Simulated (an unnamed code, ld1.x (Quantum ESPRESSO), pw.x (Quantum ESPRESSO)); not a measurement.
**Equation-of-state test of one TM potential (Tl)**

```
Element                 : Tl (Z = 81)
Generator               : ld1.x (Quantum ESPRESSO) 7.5
Type                    : norm-conserving Troullier–Martins (Kleinman–Bylander form)
Functional              : PBE
Relativity              : scalar-relativistic
Frozen core             : [Xe] 4f14
Valence charge          : 13
Reference configuration : 5d10 6s2 6p1
Partial waves           : 6p (bound): rc 2.90 bohr; 5d (bound): rc 1.25 bohr; 6s (bound): rc 1.75 bohr
Local potential         : the s channel
Core correction         : Bessel-smoothed model core, default radius (core density twice the valence density)
```

Atomic tests: cutoffs needed: 80 Ry and 100 Ry (the cutoffs (Ry, on a coarse ladder) from which the occupation-weighted sum of valence levels, in a spherical-Bessel basis at the reference potential, stays within 10 and 1 mRy of its value at 400 Ry); ghost test: no extra level below or beside the all-electron valence levels (p, d, s, f tested) (spherical-Bessel basis up to 400 Ry, 20 bohr box); largest excitation error: -129 meV (all-electron minus pseudo) for 5d9 6s2 6p2, out of 7 test configurations.

Crystal test: diamond Tl in pw.x 7.5, no spin, 8³ k-points, Fermi–Dirac smearing 0.01 Ry, cutoffs 120/480 Ry. The reference is all-electron LAPW (unnamed code) with the same functional, mesh and smearing; V0 and B0 come from Birch–Murnaghan fits to the pressures at five volumes. Errors are pseudo minus all-electron; Δ is the rms difference of the E(V) curves that follow from these fits, minima aligned, over ±6 % about the mean V0. Mesh and smearing are coarse, so the numbers serve the comparison and aren't converged zero-temperature values; the lattice is a test structure that the element need not adopt.

All-electron: a0 = 7.138 Å (V0 = 45.46 Å³/atom), B0 = 13.5 GPa.

How far does the potential miss the all-electron equation of state?

mean pressure error (GPa): +0.12; a0 (Å): 7.159; a0 error (%): +0.30; B0 error (%): +0.0; Δ (meV/atom): 1.2.

```tsv
V (Å³/atom)	P all-electron (GPa)	P pseudo (GPa)
43.234	0.78	0.94
44.371	0.35	0.49
45.509	-0.01	0.11
46.647	-0.32	-0.22
47.784	-0.59	-0.50
```

At the middle volume, how do free energy and pressure move when the wave cutoff is lowered (ecutrho kept at four times it)?

```
cutoff (Ry)  shift of F (meV/atom)  shift of P (GPa)
         54                 +324.2             +0.63
         72                 +163.8             -2.24
         96                   +8.5             -0.38
```

The run at the middle volume (29 k-points, 8 iterations) took about 86 s on one core of a shared host (Intel(R) Xeon(R) 6975P-C, 192 threads, 1512 GiB, load 61).
